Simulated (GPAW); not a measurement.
Input of a GPAW 26.7.0 run:

Contents of run.py:

```python
from ase.calculators.mixing import SumCalculator
from ase.filters import FrechetCellFilter
from ase.io import read, write
from ase.optimize import BFGS
from dftd4.ase import DFTD4
from gpaw import GPAW, PW

atoms = read('B.xyz')

calc = GPAW(mode=PW(800),
            xc='revPBE',
            kpts={'size': (11, 11, 16), 'gamma': True},
            occupations={'name': 'fermi-dirac', 'width': 0.05},
            nbands=7,
            convergence={'density': 1e-05, 'forces': 0.0001},
            maxiter=150,
            txt='gpaw.txt')
atoms.calc = SumCalculator([calc, DFTD4(method='revpbe')])
opt = BFGS(FrechetCellFilter(atoms), trajectory='relax.traj', logfile='-')
done = opt.run(fmax=0.02, steps=60)
calc.write('gs.gpw')
write('result.traj', atoms)
print('Converged:', done)
print('Cell:', atoms.cell.cellpar().round(4))
print('Volume:', round(atoms.get_volume(), 4))
print(atoms.get_scaled_positions().round(5))
```

Contents of B.xyz:

```xyz
1
Lattice="2.3461100000 0.0000000000 0.0000000000 0.0000000000 2.3461100000 0.0000000000 0.0000000000 0.0000000000 1.5857900000" Properties=species:S:1:pos:R:3 pbc="T T T"
B      1.1730550000      1.1730550000      0.7928950000
```

Potentials or basis: the program's PAW data sets (release 1.2.1) made for this functional, pw.

Launch:

```console
$ OMP_NUM_THREADS=1 python run.py
```

What does it give for the relaxed cell?

a = 2.371 Å, b = 2.371 Å, c = 1.580 Å, α = 90.00°, β = 90.00°, γ = 90.00°.

Estimate the relaxed volume.

8.88 Å³/atom.

What does it give for the dispersion energy per atom?

-0.637 eV.

What does it give for the space group after relaxing (to 0.05 Å)?

P4/mmm (No. 123).

The path:
| step | energy change (eV) | largest force (eV/Å) | pressure (GPa) | volume (Å³) |
| --- | --- | --- | --- | --- |
| 1 | 0.0000 | 0.0000 | 7.91 | 8.73 |
| 2 | -0.0077 | 0.0000 | -0.33 | 8.89 |
| 3 | -0.0077 | 0.0000 | 0.00 | 8.88 |

Caveat: the real-space grid changes only in steps as the cell moves; pairwise dispersion overbinds metals, which lowers pressure and volume.

Cost: the revPBE+D4 cell relaxation behind this took 36 s of wall time on one thread of Arm Neoverse V1. The host was shared, so the time is rough.
